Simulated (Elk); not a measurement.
# Eigenvalues along a path: Au (bcc type)

```
Au
1.0
    -1.60571    1.60571    1.60571
     1.60571   -1.60571    1.60571
     1.60571    1.60571   -1.60571
Au
1
Cartesian
  0.0000 0.0000 0.0000
```

This is a prototype cell at a chosen volume, and whether it is the ground state is a separate question.

All numbers are LDA results (with spin–orbit coupling) from Elk 11.2.3 (with local patches), with a Γ-centred 17×17×17 k mesh, Fermi–Dirac smearing of 0.082 eV, R·Kmax = 7.5, lmax = 8, sphere radii Au 2.50 bohr, no spin polarisation. Methods: all-electron APW+lo with Dirac cores.

Elk adds spin–orbit coupling in a second variation, which leaves splittings of heavy p states low (gaps of thallium halides came out 0.2 eV above those of Dirac's equation). Elk's basis wasn't converged run by run.

Path points, in fractions of the reciprocal vectors: Γ (0.000, 0.000, 0.000), H (0.500, -0.500, 0.500), N (0.000, 0.000, 0.500), P (0.250, 0.250, 0.250). The distance column jumps between branches of the path. Levels in eV from the Fermi level; bands 21 to 36, counted from the lowest band of the run. The gap is zero.

```
# k(1/Å) point b21 b22 b23 b24 b25 b26 b27 b28 b29 b30 b31 b32 b33 b34 b35 b36
0.000 Γ -10.26 -10.26 -5.63 -5.63 -5.63 -5.63 -4.50 -4.50 -2.80 -2.80 -2.80 -2.80 16.45 16.45 16.46 16.46
0.196 - -10.06 -10.06 -5.61 -5.61 -5.59 -5.59 -4.46 -4.46 -2.90 -2.90 -2.75 -2.75 16.36 16.36 16.71 16.71
0.391 - -9.51 -9.51 -5.57 -5.57 -5.50 -5.50 -4.36 -4.36 -3.20 -3.20 -2.63 -2.63 16.11 16.11 17.25 17.25
0.587 - -8.64 -8.64 -5.48 -5.48 -5.41 -5.41 -4.19 -4.19 -3.59 -3.59 -2.47 -2.47 15.84 15.84 15.88 15.88
0.783 - -7.60 -7.60 -5.40 -5.40 -5.28 -5.28 -4.12 -4.12 -3.66 -3.66 -2.25 -2.25 13.88 13.88 15.75 15.75
0.978 - -6.70 -6.70 -5.66 -5.66 -4.90 -4.90 -4.06 -4.06 -3.28 -3.28 -1.84 -1.84 12.56 12.56 13.72 13.72
1.174 - -6.33 -6.33 -6.11 -6.11 -4.31 -4.31 -3.69 -3.69 -2.78 -2.78 -0.89 -0.89 11.03 11.03 12.53 12.53
1.370 - -6.56 -6.56 -6.47 -6.47 -3.64 -3.64 -3.16 -3.16 -2.22 -2.22 0.73 0.73 9.06 9.06 10.60 10.60
1.565 - -6.92 -6.92 -6.83 -6.83 -2.96 -2.96 -2.62 -2.62 -1.69 -1.69 2.75 2.75 7.37 7.37 8.81 8.81
1.761 - -7.15 -7.15 -7.12 -7.12 -2.34 -2.34 -2.23 -2.23 -1.21 -1.21 4.57 4.57 6.50 6.50 7.54 7.54
1.957 H -7.23 -7.23 -7.23 -7.23 -2.09 -2.09 -2.09 -2.09 -1.01 -1.01 4.91 4.91 7.06 7.06 7.06 7.06
2.154 - -7.14 -7.14 -7.12 -7.12 -2.43 -2.43 -2.17 -2.17 -1.20 -1.20 4.82 4.82 6.35 6.35 7.26 7.26
2.352 - -6.92 -6.92 -6.80 -6.80 -3.27 -3.27 -2.57 -2.57 -1.48 -1.48 4.38 4.38 5.37 5.37 8.15 8.15
2.549 - -6.70 -6.70 -6.28 -6.28 -4.23 -4.23 -3.23 -3.23 -1.52 -1.52 3.93 3.93 4.25 4.25 9.56 9.56
2.747 - -6.75 -6.75 -5.69 -5.69 -4.94 -4.94 -3.62 -3.62 -1.46 -1.46 2.81 2.81 3.82 3.82 11.11 11.11
2.945 - -7.13 -7.13 -5.90 -5.90 -4.48 -4.48 -3.49 -3.49 -1.36 -1.36 1.38 1.38 3.75 3.75 12.45 12.45
3.142 - -7.51 -7.51 -6.28 -6.28 -3.60 -3.60 -3.13 -3.13 -1.28 -1.28 0.02 0.02 3.73 3.73 12.50 12.50
3.340 N -7.66 -7.66 -6.42 -6.42 -3.23 -3.23 -2.76 -2.76 -1.16 -1.16 -0.79 -0.79 3.74 3.74 12.30 12.30
3.538 - -7.64 -7.64 -6.37 -6.37 -3.27 -3.27 -2.94 -2.94 -1.73 -1.73 -1.36 -1.36 5.09 5.09 12.56 12.56
3.735 - -7.66 -7.66 -6.24 -6.24 -3.90 -3.90 -3.29 -3.29 -2.58 -2.58 -1.92 -1.92 7.75 7.75 13.31 13.31
3.933 - -7.97 -7.97 -6.04 -6.04 -4.95 -4.95 -3.37 -3.37 -3.06 -3.06 -2.39 -2.39 10.75 10.75 14.42 14.42
4.131 - -8.70 -8.70 -5.85 -5.85 -5.37 -5.37 -3.80 -3.80 -3.19 -3.19 -2.61 -2.61 13.72 13.72 15.66 15.66
4.328 - -9.50 -9.50 -5.70 -5.70 -5.48 -5.48 -4.25 -4.25 -3.05 -3.05 -2.72 -2.72 15.90 15.90 16.44 16.44
4.526 - -10.06 -10.06 -5.65 -5.65 -5.58 -5.58 -4.46 -4.46 -2.87 -2.87 -2.78 -2.78 16.47 16.47 16.52 16.52
4.723 Γ -10.26 -10.26 -5.63 -5.63 -5.63 -5.63 -4.50 -4.50 -2.80 -2.80 -2.80 -2.80 16.45 16.45 16.46 16.46
4.923 - -10.06 -10.06 -5.65 -5.65 -5.57 -5.57 -4.45 -4.45 -2.85 -2.85 -2.79 -2.79 16.53 16.53 16.58 16.58
5.122 - -9.49 -9.49 -5.72 -5.72 -5.53 -5.53 -4.20 -4.20 -3.00 -3.00 -2.76 -2.76 16.15 16.15 16.48 16.48
5.321 - -8.64 -8.64 -5.84 -5.84 -5.66 -5.66 -3.59 -3.59 -3.13 -3.13 -2.60 -2.60 14.65 14.65 15.56 15.56
5.521 - -7.63 -7.63 -6.00 -6.00 -5.87 -5.87 -3.17 -3.17 -2.97 -2.97 -2.00 -2.00 12.17 12.17 13.81 13.81
5.720 - -6.66 -6.66 -6.13 -6.13 -5.97 -5.97 -3.11 -3.11 -2.70 -2.70 -0.64 -0.64 9.27 9.27 11.92 11.92
5.919 - -6.23 -6.23 -6.18 -6.18 -5.64 -5.64 -3.00 -3.00 -2.57 -2.57 1.01 1.01 6.84 6.84 10.32 10.32
6.119 - -6.12 -6.12 -6.09 -6.09 -5.26 -5.26 -2.84 -2.84 -2.49 -2.49 2.47 2.47 5.55 5.55 8.94 8.94
6.318 - -6.00 -6.00 -5.92 -5.92 -5.32 -5.32 -2.67 -2.67 -2.52 -2.52 2.83 2.83 6.36 6.36 7.80 7.80
6.418 P -5.92 -5.92 -5.92 -5.92 -5.37 -5.37 -2.58 -2.58 -2.58 -2.58 2.82 2.82 6.92 6.92 7.70 7.70
6.518 - -6.07 -6.07 -5.84 -5.84 -5.31 -5.31 -2.68 -2.68 -2.51 -2.51 2.84 2.84 6.61 6.61 7.17 7.17
6.717 - -6.50 -6.50 -5.72 -5.72 -5.04 -5.04 -2.94 -2.94 -2.41 -2.41 3.02 3.02 5.94 5.94 6.33 6.33
6.916 - -6.71 -6.71 -5.69 -5.69 -4.89 -4.89 -3.10 -3.10 -2.39 -2.39 3.30 3.30 5.56 5.56 5.89 5.89
7.116 - -6.53 -6.53 -5.82 -5.82 -5.10 -5.10 -2.96 -2.96 -2.42 -2.42 3.62 3.62 5.47 5.47 5.87 5.87
7.315 - -6.12 -6.12 -6.11 -6.11 -5.38 -5.38 -2.57 -2.57 -2.42 -2.42 3.96 3.96 5.56 5.56 6.14 6.14
7.514 - -6.50 -6.50 -6.39 -6.39 -4.66 -4.66 -2.36 -2.36 -2.09 -2.09 4.33 4.33 5.71 5.71 6.52 6.52
7.714 - -6.88 -6.88 -6.83 -6.83 -3.49 -3.49 -2.25 -2.25 -1.62 -1.62 4.69 4.69 5.93 5.93 6.83 6.83
7.913 - -7.14 -7.14 -7.13 -7.13 -2.47 -2.47 -2.13 -2.13 -1.20 -1.20 4.88 4.88 6.47 6.47 7.01 7.01
8.112 H -7.23 -7.23 -7.23 -7.23 -2.09 -2.09 -2.09 -2.09 -1.01 -1.01 4.91 4.91 7.06 7.06 7.06 7.06
9.807 P -5.92 -5.92 -5.92 -5.92 -5.37 -5.37 -2.58 -2.58 -2.58 -2.58 2.82 2.82 6.92 6.92 7.70 7.70
9.904 - -6.02 -6.02 -5.90 -5.90 -5.30 -5.30 -2.67 -2.67 -2.52 -2.52 2.84 2.84 6.41 6.41 7.57 7.57
10.100 - -6.27 -6.27 -6.21 -6.21 -4.83 -4.83 -2.87 -2.87 -2.46 -2.46 3.00 3.00 4.67 4.67 8.54 8.54
10.296 - -6.81 -6.81 -6.35 -6.35 -4.08 -4.08 -3.04 -3.04 -2.44 -2.44 2.83 2.83 3.35 3.35 10.21 10.21
10.491 - -7.32 -7.32 -6.40 -6.40 -3.25 -3.25 -3.13 -3.13 -2.33 -2.33 1.23 1.23 3.56 3.56 11.75 11.75
10.687 - -7.62 -7.62 -6.42 -6.42 -3.23 -3.23 -2.79 -2.79 -1.62 -1.62 -0.27 -0.27 3.72 3.72 12.26 12.26
10.785 N -7.66 -7.66 -6.42 -6.42 -3.23 -3.23 -2.76 -2.76 -1.16 -1.16 -0.79 -0.79 3.74 3.74 12.30 12.30
```

The Elk run behind this needed 4.3 min on one thread of Arm Neoverse N1. Command: `OMP_NUM_THREADS=1 elk`. The host was shared, so the time is rough.
